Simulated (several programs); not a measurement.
# MgBr2 (3R-MoS2 type) from semi-empirical methods to plane-wave DFT

MgBr2 (3R-MoS2 type), relaxed with r2SCAN+rVV10 in the unnamed code, was computed with several methods. Space group R3m (No. 160), trigonal; a = 3.723 Å, c = 19.899 Å in the conventional setting, 26.54 Å³ an atom. Around Mg lie 6 Br at 2.72 Å; around Br lie 3 Mg at 2.72 Å. Computed, not measured; no magnetism was allowed, and whether the structure is a known phase isn't checked.

```cif
data_structure
_symmetry_space_group_name_H-M 'R3m:H'
_symmetry_Int_Tables_number 160
_cell_length_a 3.7229
_cell_length_b 3.7229
_cell_length_c 19.8993
_cell_angle_alpha 90.000
_cell_angle_beta 90.000
_cell_angle_gamma 120.000
_cell_volume 238.86
loop_
_atom_site_label
_atom_site_type_symbol
_atom_site_symmetry_multiplicity
_atom_site_Wyckoff_symbol
_atom_site_fract_x
_atom_site_fract_y
_atom_site_fract_z
_atom_site_occupancy
Mg1 Mg 3 a 0.66667 0.33333 0.33333 1
Br1 Br 3 a 0.33333 0.66667 0.08355 1
Br2 Br 3 a 0.00000 0.00000 0.24979 1
```

Gaps and times are for a single point on this cell; volume and bulk modulus come from each method's own relaxation or energy curve at fixed shape, which is too stiff where a cell has free coordinates or axes. Times are rough, from shared hosts (Arm Neoverse V1). A double dagger marks a value from a curve with shape and coordinates held. PM6 (MOPAC), PM7 (MOPAC), GFN1-xTB (tblite), GFN2-xTB (tblite) treat a cluster of cells at its zone centre, which samples few k points: where these miss a band edge, the gap comes out too large for that reason alone. Gaps from k meshes are read at a limited set of points (mesh, symmetry points, PBE's band edges), so each method's own least gap may be somewhat smaller. xTB and the PM methods were fitted mostly to molecules, and can miss a solid's gap by electronvolts. Minimal bases can be far off for gaps. Times of the plane-wave ladder aren't listed, since it ran on unlike processors and cards. Curves at held shape can't give the bulk modulus of a layered or molecular crystal, so none is listed. GLLB-SC's gap includes the derivative discontinuity. G0W0 is at finite bands, cutoff and mesh. d marks a direct gap, i an indirect one (no mark: not told apart), a dash a value that wasn't computed or didn't pass its checks.

```csv
method,kind,gap (eV),own volume (Å³/atom),bulk modulus (GPa),atoms computed,processor time
light PBE (260 eV and a coarse mesh),light plane-wave,3.53 i,–,–,3,2 s
GFN1-xTB (tblite),tight binding,2.10,27.85‡,–,cluster,–
PM6 (MOPAC),semi-empirical,5.62,–,–,cluster,–
PBE,semilocal,3.50 i,–,–,3,–
GFN2-xTB (tblite),tight binding,4.65,27.41‡,–,cluster,–
PM7 (MOPAC),semi-empirical,6.94,27.68‡,–,cluster,–
PBE/single zeta (GPAW),small basis,3.07 i,–,–,3,–
r2SCAN,semilocal,4.26 i,–,–,3,–
PBE/SZV (CP2K),small basis,2.07 i,–,–,3,–
PBE/DZVP (CP2K),small basis,3.42 i,–,–,3,–
GLLB-SC (GPAW),model potential,6.31,–,–,3,–
G0W0@r2SCAN (140 eV screening cutoff),many-body,5.86,–,–,3,–
G0W0@PBE (210 eV screening cutoff),many-body,5.58,–,–,3,–
```

Against r2SCAN (4.26 eV) and with closed or daggered gaps left aside, the nearest gap at the points sampled is that of GFN2-xTB (tblite) (+0.39 eV) and the farthest that of PM7 (MOPAC) (+2.68 eV). r2SCAN is only a yardstick of convenience: semilocal gaps usually lie below measured ones, which GLLB-SC and hybrids aim to mend.

Spin-orbit coupling is left out.
